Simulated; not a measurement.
# CsTi (Fm-3m): convergence with wavefunction cutoff

Aim: find how far wavefunction cutoff must go before the results for CsTi settle, at r2SCAN. This setting moves, with any that are tied to it; all else stays.

Everything below comes from runs of the program. Logs are shortened: lines on timing, memory, paths and dates and some standing lists are left out, and cuts for length are marked.

### 1 The crystal as given

The structure is cubic, space group Fm-3m (No. 225). The conventional cell has a = 6.309 Å, b = 6.309 Å, c = 6.309 Å, α = 90.00°, β = 90.00°, γ = 90.00°. Cs (site symmetry m-3m) has 6 Ti at 3.15 Å as nearest neighbours. Ti (site symmetry m-3m) has 6 Cs at 3.15 Å as nearest neighbours.

The cell was built by a generator and needn't be a form met in nature.

### 2 With wavefunction cutoff 400 eV

input.yaml

```yaml
crystal:
  lattice:
    - [0.0, 3.15438321, 3.15438321]
    - [3.15438321, 0.0, 3.15438321]
    - [3.15438321, 3.15438321, 0.0]
  atoms:
    - { symbol: Cs, position: [0.5, 0.5, 0.5] }
    - { symbol: Ti, position: [0.0, 0.0, 0.0] }
hamiltonian:
  xc: r2scan
  pseudopotentials: { kind: nc, source: spms }
kpoints:
  mp_grid: { grid: [6, 6, 6] }
scf:
  occupations: { method: fermi_dirac, width: 0.05 }
output:
  forces: true
  stress: true
  eigenvalues: true
basis:
  ecutwfc: "400 eV"
```

Potentials or basis: SPMS NC.

The run is started by

```
$ dft run input.yaml --threads 2 --pin off --max-ram 5632MiB --backend cpu --events-out ev --progress --plain --runs-dir out
```

Wall time 1 s (2 threads of Arm Neoverse V2, shared host); peak memory 0.32 GiB.

Results:

```
Free energy            : -2238.5762 eV
Pressure               : 4.2 GPa
Band gap on the k mesh : none (metal or under the smearing width)
```

### 3 With wavefunction cutoff 500 eV

Edit input.yaml of step 2 so:

```diff
@@ -20,2 +20,2 @@
 basis:
-  ecutwfc: "400 eV"
+  ecutwfc: "500 eV"
```

Potentials or basis: SPMS NC.

The run is started by

```
$ dft run input.yaml --threads 2 --pin off --max-ram 5632MiB --backend cpu --events-out ev --progress --plain --runs-dir out
```

Wall time 1.5 s (2 threads of Arm Neoverse V2, shared host); peak memory 0.4 GiB.

Results:

| Property | Result |
| --- | --- |
| Free energy | -2240.5560 eV |
| Pressure | 2.7 GPa |
| Band gap on the k mesh | none (metal or under the smearing width) |

### 4 With wavefunction cutoff 600 eV

Edit input.yaml of step 3 so:

```diff
@@ -20,2 +20,2 @@
 basis:
-  ecutwfc: "500 eV"
+  ecutwfc: "600 eV"
```

The run is started by

```
$ dft run input.yaml --threads 2 --pin off --max-ram 5632MiB --backend cpu --events-out ev --progress --plain --runs-dir out
```

Run time: 1.9 s. Hardware: 2 threads of Arm Neoverse V2, shared host; peak memory 0.41 GiB.

Results:

```yaml
Free_energy: -2241.0027 eV
Pressure: 2.5 GPa
Band_gap_on_the_k_mesh: none (metal or under the smearing width)
```

### 5 With wavefunction cutoff 700 eV

Edit input.yaml of step 4 so:

```diff
@@ -20,2 +20,2 @@
 basis:
-  ecutwfc: "600 eV"
+  ecutwfc: "700 eV"
```

The run is started by

```
$ dft run input.yaml --threads 2 --pin off --max-ram 5632MiB --backend cpu --events-out ev --progress --plain --runs-dir out
```

Wall time 2.1 s (2 threads of Arm Neoverse V2, shared host); peak memory 0.48 GiB.

What came out:

- Free energy: -2241.0655 eV
- Pressure: 2.6 GPa
- Band gap on the k mesh: none (metal or under the smearing width)

### 6 With wavefunction cutoff 850 eV

Edit input.yaml of step 5 so:

```diff
@@ -20,2 +20,2 @@
 basis:
-  ecutwfc: "700 eV"
+  ecutwfc: "850 eV"
```

Potentials or basis: SPMS NC.

The run is started by

```
$ dft run input.yaml --threads 2 --pin off --max-ram 5632MiB --backend cpu --events-out ev --progress --plain --runs-dir out
```

It took 2.6 s on 2 threads of Arm Neoverse V2, shared host; peak memory 0.59 GiB.

Results (log left out):

| Property | Result |
| --- | --- |
| Free energy | -2241.0697 eV |
| Pressure | 2.6 GPa |
| Band gap on the k mesh | none (metal or under the smearing width) |

### 7 With wavefunction cutoff 1000 eV

Edit input.yaml of step 6 so:

```diff
@@ -20,2 +20,2 @@
 basis:
-  ecutwfc: "850 eV"
+  ecutwfc: "1000 eV"
```

The run is started by

```
$ dft run input.yaml --threads 2 --pin off --max-ram 5632MiB --backend cpu --events-out ev --progress --plain --runs-dir out
```

Run time: 3 s. Hardware: 2 threads of Arm Neoverse V2, shared host; peak memory 0.68 GiB.

Results (log left out):

```yaml
Free_energy: -2241.0699 eV
Pressure: 2.6 GPa
Band_gap_on_the_k_mesh: none (metal or under the smearing width)
```

### 8 With wavefunction cutoff 1200 eV

Edit input.yaml of step 7 so:

```diff
@@ -20,2 +20,2 @@
 basis:
-  ecutwfc: "1000 eV"
+  ecutwfc: "1200 eV"
```

The run is started by

```
$ dft run input.yaml --threads 2 --pin off --max-ram 5632MiB --backend cpu --events-out ev --progress --plain --runs-dir out
```

Wall time 4.6 s (2 threads of Arm Neoverse V2, shared host); peak memory 0.85 GiB.

It converged, with:

- Free energy: -2241.0701 eV
- Pressure: 2.6 GPa
- Band gap on the k mesh: none (metal or under the smearing width)

### 9 With wavefunction cutoff 1400 eV

Edit input.yaml of step 8 so:

```diff
@@ -20,2 +20,2 @@
 basis:
-  ecutwfc: "1200 eV"
+  ecutwfc: "1400 eV"
```

Potentials or basis: SPMS NC.

The run is started by

```
$ dft run input.yaml --threads 2 --pin off --max-ram 5632MiB --backend cpu --events-out ev --progress --plain --runs-dir out
```

It took 5.6 s on 2 threads of Arm Neoverse V2, shared host; peak memory 1.1 GiB.

It converged, with:

| Property | Result |
| --- | --- |
| Free energy | -2241.0703 eV |
| Pressure | 2.6 GPa |
| Band gap on the k mesh | none (metal or under the smearing width) |

### 10 With wavefunction cutoff 1700 eV

Edit input.yaml of step 9 so:

```diff
@@ -20,2 +20,2 @@
 basis:
-  ecutwfc: "1400 eV"
+  ecutwfc: "1700 eV"
```

Potentials or basis: SPMS NC.

The run is started by

```
$ dft run input.yaml --threads 2 --pin off --max-ram 5632MiB --backend cpu --events-out ev --progress --plain --runs-dir out
```

Log:

```text
Warning: hamiltonian.xc reads the kinetic-energy density τ on the library's norm-conserving files, and those of Cs, Ti were made for PBE. This build holds files of Cs, Ti that were made for r²SCAN, which a deck under this functional can read where it names no table (hamiltonian.pseudopotentials.accuracy or source), types no xc_functional and has no exact exchange, max_exx_coeff or level of output.embedding that keeps them out. To compare such runs, type hamiltonian.pseudopotentials: {kind: paw, frozen_core: stored} on both or, where PAW refuses one, {kind: nc, accuracy: standard}
Warning: RAYON_NUM_THREADS=2 ignored (pool sized by the plan → 2); use --threads N
Engine: dft, aarch64-unknown-linux-gnu
Pseudopotentials: kind: nc
Pseudopotential: Cs, nc, valence charge 9, recommended cutoff 408.17079368981996 eV (normal), Cs.nc.paw
Pseudopotential: Ti, nc, valence charge 12, recommended cutoff 707.4960423956879 eV (normal), Ti.nc.paw
Functional definition: r2SCAN
  parameter k0 = 0.174
  parameter k1 = 0.065
  parameter a1 = 4.9479
  exchange = r2scan_x(k0 = k0, k1 = k1, a1 = a1)
  correlation = r2scan_c
Crystal: 2 atoms, lattice volume = 62.773 Å³
Basis set: ecut = 1700 eV, 9841 PW (Γ), exchange–correlation on 240×240×240 points (64 copies of the dense FFT grid, shifted against one another)
Bands: 15, of which v1, the nominal top of the filled ones, is band 11 counted from 1 (10 counted from 0)
Symmetry: 48 space group operations
Space group: Fm-3m (ITA 225), of the structure as read, at distance tolerance 4.0e-5 Å
k-points: 16 of 216
Non-local potential: Cs, projectors of the file, l = 0: 2, l = 1: 2, l = 2: 2, l = 3: 2
Non-local potential: Ti, projectors of the file, l = 0: 2, l = 1: 2, l = 2: 2
Initial density: superposition of atomic densities (chi_scale 0.1, normalization cell, long waves kept (reshape's long-wave potential 0.00 eV rms))
Initial wavefunctions: pseudopotential atomic-orbital guess
Functional: x = r2scan, c = r2scan; τ floored in thin density (d = 2e-4 eV/Å³)
SCF iter   1: F=—  HF=-2241.258038 eV  |F-HF|=—  |Δ(HF+E_count)|=         —  Δρ=4.06e-2  dr2=1.46e0  dr2_τ=6.53e-1  ethr=3.10e-3  ⟨swp⟩=5.7  Hψ=1408  notcnv=0
preconditioner: auto → Kerker (q_TF=auto, 2.273 Å⁻¹)  [metal: Δε(μ)=0.045 eV  Ē_g=7.093 eV  σ=0.050 eV  W_gap=0.22  n_scr=14 (ndim 8)  ℏωp=15.5 eV  f_vac=0.000  D(μ)=3.23/eV (n_scr^D=26)]
SCF iter   2: F=—  HF=-2241.081603 eV  |F-HF|=—  |Δ(HF+E_count)|=   1.76e-1  Δρ=1.59e-2  dr2=1.95e-1  dr2_τ=1.20e0  ethr=3.10e-3  ⟨swp⟩=3.1  Hψ=545  notcnv=0
SCF iter   3: F=—  HF=-2241.065422 eV  |F-HF|=—  |Δ(HF+E_count)|=   1.62e-2  Δρ=6.00e-3  dr2=1.50e-2  dr2_τ=3.92e-3  ethr=9.31e-4  ⟨swp⟩=2.0  Hψ=349  notcnv=0
SCF iter   4: F=—  HF=-2241.069216 eV  |F-HF|=—  |Δ(HF+E_count)|=   3.79e-3  Δρ=1.63e-3  dr2=1.53e-3  dr2_τ=2.00e-3  ethr=7.15e-5  ⟨swp⟩=2.5  Hψ=446  notcnv=0
SCF iter   5: F=—  HF=-2241.070243 eV  |F-HF|=—  |Δ(HF+E_count)|=   1.03e-3  Δρ=7.44e-4  dr2=5.68e-4  dr2_τ=3.10e-4  ethr=7.30e-6  ⟨swp⟩=2.0  Hψ=383  notcnv=0
SCF iter   6: F=—  HF=-2241.070601 eV  |F-HF|=—  |Δ(HF+E_count)|=   3.58e-4  Δρ=3.70e-4  dr2=1.58e-4  dr2_τ=3.60e-5  ethr=2.70e-6  ⟨swp⟩=2.0  Hψ=342  notcnv=0
SCF iter   7: F=—  HF=-2241.070632 eV  |F-HF|=—  |Δ(HF+E_count)|=   3.01e-5  Δρ=7.46e-5  dr2=6.76e-6  dr2_τ=7.86e-7  ethr=7.54e-7  ⟨swp⟩=2.4  Hψ=334  notcnv=0
SCF iter   8: F=—  HF=-2241.070527 eV  |F-HF|=—  |Δ(HF+E_count)|=   1.05e-4  Δρ=1.99e-5  dr2=1.54e-7  dr2_τ=5.78e-8  ethr=3.22e-8  ⟨swp⟩=2.1  Hψ=336  notcnv=0
SCF iter   9: F=-2241.070527 eV  HF=-2241.070527 eV  |F-HF|=3.50e-9  |Δ(HF+E_count)|=   1.04e-7  Δρ=6.04e-6  dr2=1.85e-8  dr2_τ=5.11e-9  ethr=4.76e-10  ⟨swp⟩=6.7  Hψ=1167  notcnv=0
SCF 1 converged in 9 iterations: F = -2241.070527 eV  dr2 = 1.85e-8
SCF converged after 9 iterations
Free energy (F): -2241.070527 eV
Harris-Foulkes:  -2241.070527 eV  (|F-HF|=3.50e-9)
Internal energy: -2241.027399 eV  (E = F + TS)
E sigma→0 (E₀):  -2241.048963 eV
Entropy (-TS):   -0.043128 eV (-21.564 meV/atom)
Fermi energy:    9.283273 eV
--- Per-component energies (eV) ---
  E_band       = -251.345527
  E_kinetic    = 746.823215
  E_local      = -1537.402671  (includes V_loc(G=0)·N_el)
  E_nonlocal   = -88.812937
  E_hartree    = 517.787488
  E_xc         = -433.497260
  E_vxc        = -434.715390  (∫ρ·V_xc dr)
  E_vtau       = 27.183092  (kinetic-family band-sum trace: ∫τ·v_τ [+ j·A + Jᵃ·Aᵃ] dr)
  E_ewald      = -1445.925233
  E_smearing   = -0.043128  (= −TS)
  E_closure    = 0.000000  (closes the sum)
  Σ components = -2241.070527   (vs F -2241.070527, Δ=0.00e0)
--- Forces (eV/Å), atoms counted from 1 ---
  atom   1  Cs     0.00000000    -0.00000000     0.00000000
  atom   2  Ti    -0.00000000     0.00000000     0.00000000
  max |Σ_I F_I| component: 8.87e-31 eV/Å
--- Stress (GPa, compression-positive) ---
        2.586706      -0.000000       0.000000
        0.000000       2.586706      -0.000000
       -0.000000      -0.000000       2.586706
  P = ⅓ Tr σ = 2.5867 GPa (25.867 kbar)
--- Band table (eV; the first three rows and the last of 16) ---
  k-point 0: bands = ["-51.5765", "-26.2687", "-26.2687", "-26.2687", "-14.2823", "-0.3671", "-0.3671", "-0.3671", "6.3517", "8.6449", "8.6449", "8.6449", "8.8327", "8.8327", "14.7710"]
  k-point 1: bands = ["-51.5764", "-26.2708", "-26.2689", "-26.2689", "-14.2497", "-0.7231", "-0.4348", "-0.4348", "7.0232", "8.6824", "8.8536", "8.8536", "9.1066", "9.1066", "13.2800"]
  k-point 2: bands = ["-51.5763", "-26.2751", "-26.2692", "-26.2692", "-14.1832", "-1.3224", "-0.5642", "-0.5642", "8.1794", "9.0985", "9.3425", "9.3425", "9.7877", "9.7877", "11.7949"]
  k-point 15: bands = ["-51.5761", "-26.2741", "-26.2723", "-26.2716", "-14.1310", "-1.2246", "-0.9170", "-0.8536", "8.1534", "8.6469", "9.4498", "9.6161", "9.9549", "10.0055", "12.2075"]
```

Wall time 6.8 s (2 threads of Arm Neoverse V2, shared host); peak memory 1.1 GiB.

What came out:

```yaml
Free_energy: -2241.0705 eV
Pressure: 2.6 GPa
Band_gap_on_the_k_mesh: none (metal or under the smearing width)
```

### 11 The series at a glance

```csv
wavefunction cutoff,"energy less the tightest run, at zero smearing (meV/atom)",pressure (GPa),SCF cycles,CPU time (s),peak memory (GiB)
400 eV,1245.73,4.23,9,1.9,0.32
500 eV,256.72,2.65,8,3,0.4
600 eV,33.87,2.53,9,3.6,0.41
700 eV,2.50,2.58,9,4,0.48
850 eV,0.39,2.59,9,5.1,0.59
1000 eV,0.29,2.59,9,5.9,0.68
1200 eV,0.19,2.59,9,8.9,0.85
1400 eV,0.12,2.59,9,11,1.1
1700 eV,0.00,2.59,9,13,1.1
```

Against the tightest run, the energy stays within 1 meV/atom from 850 eV on; the pressure stays within 0.1 GPa from 500 eV on. The tightest run that finished is the yardstick and may itself not be fully converged.

Caveats: the meta-GGA runs on potentials made for a GGA; the potentials were made for another functional, which shifts forces and pressure.
